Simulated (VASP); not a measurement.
# Settings for BaTiO₃: electric field gradients

BaTiO₃, Pm-3m (no. 221), 5 atoms in the cell. PBE, electric field gradients; PAW potentials Ba_sv, Ti_sv, O (PBE set). VASP 6.6.1.

Wanted: Vzz within 0.2 V/Å²; asymmetry within 0.03.

POSCAR:
```
BaTiO3
1.0
    4.0060000000      0.0000000000      0.0000000000
    0.0000000000      4.0060000000      0.0000000000
    0.0000000000      0.0000000000      4.0060000000
Ba Ti O
1 1 3
Direct
    0.5000000000      0.5000000000      0.5000000000
    0.0000000000      0.0000000000      0.0000000000
    0.0000000000      0.0000000000      0.5000000000
    0.0000000000      0.5000000000      0.0000000000
    0.5000000000      0.0000000000      0.0000000000
```

The series start from ENCUT (eV): 600; k mesh: 8 × 8 × 8; EDIFF (eV): 1e-7; PREC: Accurate; ALGO: Normal. Each series keeps the choices made before it, and each single choice may use up half of a tolerance.

## ENCUT (eV)

| ENCUT (eV) | Vzz, largest deviation (V/Å²) | Asymmetry, largest deviation | SCF iterations | Time (s) |
|---|---|---|---|---|
| 400 | 0.60 | 0.000 | 17 | 15 |
| 500 | 0.08 | 0.000 | 16 | 18 |
| 600 | 0.02 | 0.000 | 17 | 18 |
| 700 | 0.01 | 0.000 | 17 | 25 |
| 800 | 0.01 | 0.000 | 17 | 34 |
| 1000 (reference) | 0.00 | 0.000 | 17 | 43 |

Chosen: 500, the loosest value from which every tighter one stays within half of the tolerance.

## k mesh

| k mesh | Vzz, largest deviation (V/Å²) | Asymmetry, largest deviation | SCF iterations | Time (s) |
|---|---|---|---|---|
| 3 × 3 × 3 | 3.34 | 0.000 | 17 | 5.9 |
| 4 × 4 × 4 | 0.81 | 0.000 | 17 | 8.5 |
| 5 × 5 × 5 | 0.20 | 0.000 | 17 | 8.6 |
| 7 × 7 × 7 | 0.01 | 0.000 | 17 | 12 |
| 8 × 8 × 8 | 0.01 | 0.000 | 16 | 18 |
| 10 × 10 × 10 | 0.00 | 0.000 | 16 | 23 |
| 12 × 12 × 12 (reference) | 0.00 | 0.000 | 16 | 33 |

Chosen: 7 × 7 × 7.

## EDIFF (eV)

| EDIFF (eV) | Vzz, largest deviation (V/Å²) | Asymmetry, largest deviation | SCF iterations | Time (s) |
|---|---|---|---|---|
| 0.0001 | 0.05 | 0.000 | 12 | 8.5 |
| 1e-5 | 0.07 | 0.000 | 13 | 9.2 |
| 1e-6 | 0.00 | 0.000 | 16 | 11 |
| 1e-7 | 0.00 | 0.000 | 17 | 12 |
| 1e-8 (reference) | 0.00 | 0.000 | 19 | 13 |

Chosen: 0.0001.

## PREC

| PREC | Vzz, largest deviation (V/Å²) | Asymmetry, largest deviation | SCF iterations | Time (s) |
|---|---|---|---|---|
| Accurate | 0.00 | 0.000 | 12 | 8.5 |
| Normal | 0.00 | 0.000 | 12 | 5.0 |

Chosen: Accurate; Normal would be accurate enough too and is faster here.

## ALGO

| ALGO | Vzz, largest deviation (V/Å²) | Asymmetry, largest deviation | SCF iterations | Time (s) |
|---|---|---|---|---|
| Normal | 0.00 | 0.000 | 12 | 8.5 |
| Fast | 0.04 | 0.000 | 19 | 14 |
| All | 0.02 | 0.000 | 22 | 16 |

Chosen: Normal; no other choice that stays within half of the tolerance saves 30 % of the time.

## All choices together

| Input | Vzz, largest deviation (V/Å²) | Asymmetry, largest deviation | Time (s) |
|---|---|---|---|
| defaults, on a 7 × 7 × 7 mesh (naive) | 0.99 | 0.000 | 4.1 |
| chosen settings | 0.05 | 0.000 | 8.5 |
| reference settings throughout | 0.00 | 0.000 | 95 |

The tolerance is met.

Values of the reference run: Vzz: 0, 0, 25.14, 25.14, 25.14 V/A^2; Asymmetry: 0, 0, 0, 0, 0.

## The input

INCAR:
```
SYSTEM = BaTiO3
GGA = PE ; PREC = Accurate
ENCUT = 500 ; EDIFF = 1E-4
LREAL = .FALSE. ; LASPH = .TRUE.
ALGO = Normal ; NELM = 120
LWAVE = .FALSE. ; LCHARG = .FALSE.
ISMEAR = 0 ; SIGMA = 0.02
LEFG = .TRUE. ; QUAD_EFG = 245 302 -25.58
KPAR = 4
```

KPOINTS:
```
Automatic mesh
0
Gamma
  7 7 7
  0 0 0
```

Commands:
```
cat potpaw_PBE.64/Ba_sv/POTCAR potpaw_PBE.64/Ti_sv/POTCAR potpaw_PBE.64/O/POTCAR > POTCAR
mpirun -np 4 vasp_std > vasp.out
```

The chosen input took VASP 6.6.1 8.5 s on 4 cores (Intel Xeon Platinum 8259CL @ 2.50GHz (Skylake/Cascade Lake)), a shared host.

## An input that fails: threshold far too loose

It runs to its end, but against the unchanged starting input it is off by 0.58 V/Å² in the Vzz, 0.000 in the asymmetry.

Changes against the starting input:
```
- EDIFF = 1e-07
+ EDIFF = 0.01
```
